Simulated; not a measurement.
Free-standing sheet of BPH2 (a trial structure of the chair type), cell area 8.962 Å²:

```yaml
crystal:
  lattice:
    - [3.21688, 0.00000, 0.00000]
    - [-1.60844, 2.78590, 0.00000]
    - [0.00000, 0.00000, 32.00000]
  periodic: [true, true, false]
  atoms:
    - { symbol: B, position: [0.33333, 0.66667, 0.50869] }
    - { symbol: P, position: [0.66667, 0.33333, 0.49112] }
    - { symbol: H, position: [0.33333, 0.66667, 0.54649] }
    - { symbol: H, position: [0.66667, 0.33333, 0.44652] }
```

Level of theory: DFT PBE+D3(BJ), scalar-relativistic, plane waves, PAW. Plane waves to 420 eV, a k mesh through Γ of 9×9×1 on the computed 4-atom cell and Gaussian smearing (0.02 eV); no spin polarisation. The sheet is isolated along c (Coulomb cut-off).

In an external field along +c, atoms held, its energy changes by 9.055 meV a cell at +0.2 V/Å and by -15.926 meV at −0.2 V/Å.

(1) What dipole and polarisability along c does the sheet have?

(2) What thickness does that polarisability stand for?

(3) Predict the energy change at +0.35 V/Å.

## Answers

(1) ΔE = −pF − αF²/2. The odd part gives p = −[ΔE(+F) − ΔE(−F)]/(2F) = -0.0625 e·Å a cell (-0.300 D; the two faces differ). The even part gives α = −[ΔE(+F) + ΔE(−F)]/F² = 0.1718 e·Å²/V.

(2) α/(ε0·A) = 0.1718 × 180.95/8.962 = 3.47 Å. For a slab of thickness t and dielectric constant ε this equals t(1 − 1/ε), so it is the thickness over which the sheet would screen the field wholly.

(3) −p·0.35 − α·0.35²/2 = 11.34 meV; the calculation gives 11.32 meV, so the response is still linear.

Wall-clock times with 4 atoms in the input: PBE+D3(BJ) single point (3 runs), 8.5 to 9.3 s each; PBE+D3(BJ) cell relaxation, 10 s. They ran on one thread (processor not recorded). Each time covers all that its run computed. The program was a development build.
